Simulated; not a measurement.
# LuSi2Ru2: what a change of hamiltonian.hubbard, scf.max_iter does

Computed with a plane-wave PAW code (scalar-relativistic, PAW set soft_2): PBEsol, no spin polarisation, 420 eV cutoff, k-mesh 3×3×3. These are the settings of the reference run.

Cell:

```
cell
1.0
    -2.0564   -6.1692    4.6977
    -6.1692    2.0564   -4.6977
     6.1692   -2.0564   -4.6977
Lu Ru Si
5 10 10
Direct
  0.8000 0.6000 0.2000
  0.4000 0.8000 0.6000
  0.6000 0.2000 0.4000
  0.2000 0.4000 0.8000
  0.0000 0.0000 0.0000
  0.5000 0.2500 0.7500
  0.1000 0.4500 0.1500
  0.3000 0.8500 0.9500
  0.9000 0.0500 0.3500
  0.7000 0.6500 0.5500
  0.7000 0.1500 0.0500
  0.3000 0.3500 0.4500
  0.5000 0.7500 0.2500
  0.1000 0.9500 0.6500
  0.9000 0.5500 0.8500
  0.8000 0.2295 0.8295
  0.4000 0.4295 0.2295
  0.6000 0.8295 0.0295
  0.2000 0.0295 0.4295
  0.0000 0.6295 0.6295
  0.8000 0.9705 0.5705
  0.4000 0.1705 0.9705
  0.6000 0.5705 0.7705
  0.2000 0.7705 0.1705
  0.0000 0.3705 0.3705
```

The reference run of this cell is solved again as a single point with these keys changed:

| key | reference run | changed run |
| --- | --- | --- |
| hamiltonian.hubbard | not typed | {sites: [{species: Ru, l: d, u_eff: 40.0}]} |
| scf.max_iter | not typed | 100 |

Task: Does this change matter?

Result: 

```
            quantity  reference run  changed run
      pressure (GPa)            0.0          0.4
largest force (eV/Å)           0.04         2.62
gap on the mesh (eV)           0.00         0.00
```

The Hamiltonian isn't the same, so energies aren't compared. It took 11 iterations. The change was made on purpose as a fault (an enormous or negative U); the changed values aren't properties of LuSi2Ru2.

Caveats: a single point, atoms not relaxed again; a change of U can also leave the f or d shell in another state.

Run times: 3 timed runs behind this (inputs of 5 to 25 atoms) took 4.4 to 23 s of wall time each, on 8 threads of AMD EPYC 9R14 (Zen 4). For example: PBEsol single point (25 atoms), 4.4 s; PBEsol cell relaxation (5 atoms), 23 s. Launch command: `dft run input.yaml --threads 8 --pin off --max-ram 14336MiB --backend cpu --events-out ev --progress --plain --runs-dir out`. Each time covers all that its run computed. The hosts were shared with other jobs. The program was a development build.
